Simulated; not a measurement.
# Forms of MgSe: one energy to predict

The calculation used DFT PBE, scalar-relativistic, plane waves, PAW. Settings: cutoff 420 eV, Γ-centred meshes spaced at most about 0.3 Å⁻¹ (2π included), Gaussian smearing. No spin polarisation.

All energies are static (0 K, no zero-point motion). Rows are sorted by volume; energies count from the lowest form computed. Coordination counts Se atoms around Mg (those within 1.25 times the shortest such distance or 1.15 times the sum of covalent radii). The table shows 6 of 16 forms computed.

```csv
row,form,source,atoms,coordination,V (Å³/atom),gap on mesh (eV),ΔE (meV/atom)
1,"nickel arsenide type, P6_3/mmc",invented,4,Mg 6,21.0,2.25,?
2,Pmmn,invented,4,Mg 4,24.8,1.99,133
3,"zinc blende type, F-43m",Materials Project,2,Mg 4,26.9,2.54,5
4,"wurtzite type, P6_3mc",Materials Project,4,Mg 4,26.9,2.55,0
5,Pnma,invented,8,Mg 4,28.2,2.39,55
6,Cmmm,invented,4,Mg 2,93.2,2.22,816
```

The cell of row 1:

```cif
data_structure
_symmetry_space_group_name_H-M 'P 1'
_symmetry_Int_Tables_number 1
_cell_length_a 3.8752
_cell_length_b 3.8752
_cell_length_c 6.4508
_cell_angle_alpha 90.000
_cell_angle_beta 90.000
_cell_angle_gamma 120.000
_cell_volume 83.89
loop_
_atom_site_label
_atom_site_type_symbol
_atom_site_fract_x
_atom_site_fract_y
_atom_site_fract_z
_atom_site_occupancy
Mg1 Mg 0.00000 0.00000 0.00000 1
Mg2 Mg 0.00000 0.00000 0.50000 1
Se1 Se 0.33333 0.66667 0.25000 1
Se2 Se 0.66667 0.33333 0.75000 1
```

**Question.** Estimate the missing energy, and say where the row ranks.

**Answer.** 26 meV/atom, which puts it above row 3 and below row 5. Counting Se atoms around Mg, row 1 has Mg 6 and the lowest form (row 4) has Mg 4.

The Crystallography Open Database (COD) lists a cell that the form in Fm-3m (No. 225) matches; that form lies 19 meV/atom higher at this level, which the functional's error, temperature or pressure may reverse in nature.

Weakly bound directions are ill-defined at this level, which has no dispersion term (Pmmn, Cmmm), and this can change margins and order among such cells. Kohn–Sham gaps at this level usually fall short of measured ones. Cells relaxed within their symmetry can be saddle points. Some types were kept out of the candidates beforehand, so the set may lack a known form.
